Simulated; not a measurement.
Relaxing hafnium (beta-Sn type)

Theory: DFT, r2SCAN, plane waves (500 eV) with PAW, scalar-relativistic. The PAW files were generated under PBE, with cores re-solved for the functional.

k-point mesh 12×12×8, Fermi-Dirac smearing 0.1 eV, no spin polarisation. Cell and atoms relax.

Starting structure:

```
Hf
1.0
    -2.78149    2.78149    1.51869
     2.78149   -2.78149    1.51869
     2.78149    2.78149   -1.51869
Hf
2
Direct
  0.00000 0.00000 0.00000
  0.75000 0.25000 0.50000
```

Problem. What cell does the relaxation end in?

Solution. Cmcm with a = 3.030 Å, b = 10.145 Å, c = 3.071 Å; 23.60 Å³ per atom against 23.50 at the start (0.4 %).

The cell has left the beta-Sn structure type; it ends in Cmcm.

Problem. How much energy does the relaxation gain?

Solution. 492.5 meV per atom.

The k-point mesh keeps fewer symmetry operations than the starting structure has, so the cell can leave it.

Time and hardware: the r2SCAN relaxation behind this (2 atoms in its input) took 25 min (wall time) on one thread of Intel Xeon Platinum 8259CL (Skylake/Cascade Lake). The host was shared with other jobs. The program was a development build.
